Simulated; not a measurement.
**Charge transition levels of B started on a Si site next to an O vacancy in α-quartz SiO2**

Supercell of 71 atoms (a = 9.902 Å, b = 9.902 Å, c = 10.886 Å, α = 90.00°, β = 90.00°, γ = 120.00°), the single k point (¼, ¼, ¼) without its symmetry partners, the program with PAW and plane waves, without spin–orbit coupling. Each charge state was relaxed with PBEsol; other functionals are single points on PBEsol atoms; where several starts ran, each row takes the lowest. The valence top and gap of the host come from its small cell on a dense mesh, with the band extrema sought between the mesh points, lined up by the mean potential. Energies hold the monopole and alignment terms (assumed dielectric constant 4.5) and put the Fermi level at the host's valence top.

PBEsol (host gap 5.72 eV):

| charge | energy less that of q = +2 (eV) | moment (μB) | nearest atoms to the placed atom or the middle of the vacant sites (Å) |
| --- | --- | --- | --- |
| +2 | 0.000 | 1.0 | O 1.36, O 1.37, O 1.37, Si 2.83 |
| +1 | -0.852 | 0 (no spin) | O 1.37, O 1.37, O 1.37, Si 2.85 |
| 0 | 2.317 | 1.0 | O 1.37, O 1.37, O 1.38, Si 2.84 |
| −1 | 6.039 | 0 (no spin) | O 1.45, O 1.47, O 1.47, Si 2.27 |

(1) Where do the PBEsol transition levels lie? A level (q/q′) is [E(q′) − E(q)]/(q − q′).

HSE06 (host gap 7.67 eV):

```csv
charge,energy less that of q = +1 (eV),moment (μB),nearest atoms to the placed atom or the middle of the vacant sites (Å)
+1,0.000,0 (no spin),"O 1.37, O 1.37, O 1.37, Si 2.85"
0,4.280,1.0,"O 1.37, O 1.37, O 1.38, Si 2.84"
−1,9.445,0 (no spin),"O 1.45, O 1.47, O 1.47, Si 2.27"
```

(2) Where do the HSE06 transition levels lie? A level (q/q′) is [E(q′) − E(q)]/(q − q′).

(3) By HSE06 the formation energies against the elements at the valence top are 2.80 eV (q = +1), 7.08 eV (q = 0), 12.24 eV (q = −1). Which of these states is stable with the Fermi level 5.75 eV above the valence top?

A level within a few tenths of an eV of an edge may be shallow, or near the edge only because that functional's gap is too small. A cell of this size at one k point can't place a shallow carrier.

Semilocal functionals tend to spread a hole or an electron that a hybrid traps, and a hybrid on PBEsol atoms lacks the distortion that traps it.

Each state relaxed from few starts and may have missed a lower structure; the structure can change with the charge, also beyond the atoms listed.

The alignment term reaches 1.07 eV here, and the levels are uncertain by a good part of that.

A level outside the gap means that one of its two charge states isn't stable for a Fermi level in the gap, in this cell.

## Answers

(1) Among the charges computed, from the valence top: (+2/+1) at -0.85 eV, below the gap; (+1/0) at 3.17 eV; (0/−1) at 3.72 eV.

(2) Among the charges computed, from the valence top: (+1/0) at 4.28 eV; (0/−1) at 5.16 eV.

(3) E(q) + q·E_F gives 8.55 eV (q = +1), 7.08 eV (q = 0), 6.49 eV (q = −1), so q = −1 (charges beyond the list could lie lower).

The boron–vacancy complex is amphoteric: both functionals put a donor level near mid-gap and an acceptor level above it, leaving a window for the neutral state. Electron counting explains this. The missing oxygen leaves two electrons, and trivalent boron takes up one of them, so the neutral defect keeps a single electron, probably in a dangling sp-type hybrid on the silicon facing the vacancy. Boron, bound to three oxygens, hardly responds when this electron is removed.

A second electron changes the bonding. The B–O distances lengthen and silicon approaches to 2.27 Å, which suggests that its lone pair donates into the empty boron 2p orbital, though the contact is still long for a B–Si bond. This stabilisation offsets part of the repulsion between the paired electrons and so narrows the neutral window, whose existence is less secure than the amphoteric character. In PBEsol the +2 state lies outside the gap and leaves the boron surroundings almost unchanged, so its extra hole probably sits in oxygen 2p valence states rather than on the defect.

Wall time of the runs, where recorded: PBEsol single point (5 runs, 2 to 72 atoms), 2.1 to 27 s each on 7 to 8 threads, plus one NVIDIA GB300 GPU for 3 of the runs; HSE06 single point (8 runs, 2 to 72 atoms), 3.9 s to 23 min each on 2 to 8 threads, plus one NVIDIA GB300 GPU for 3 of the runs; PBEsol relaxation (4 runs, 71 atoms), 59 s to 20 min each on 7 to 8 threads, plus one NVIDIA GB300 GPU for one of the runs. They ran on 2 to 8 threads of Arm Neoverse V2 (where recorded), plus one NVIDIA GB300 GPU for 7 of the runs. This isn't a like-for-like benchmark. Some machines were shared, and the program was a development build.
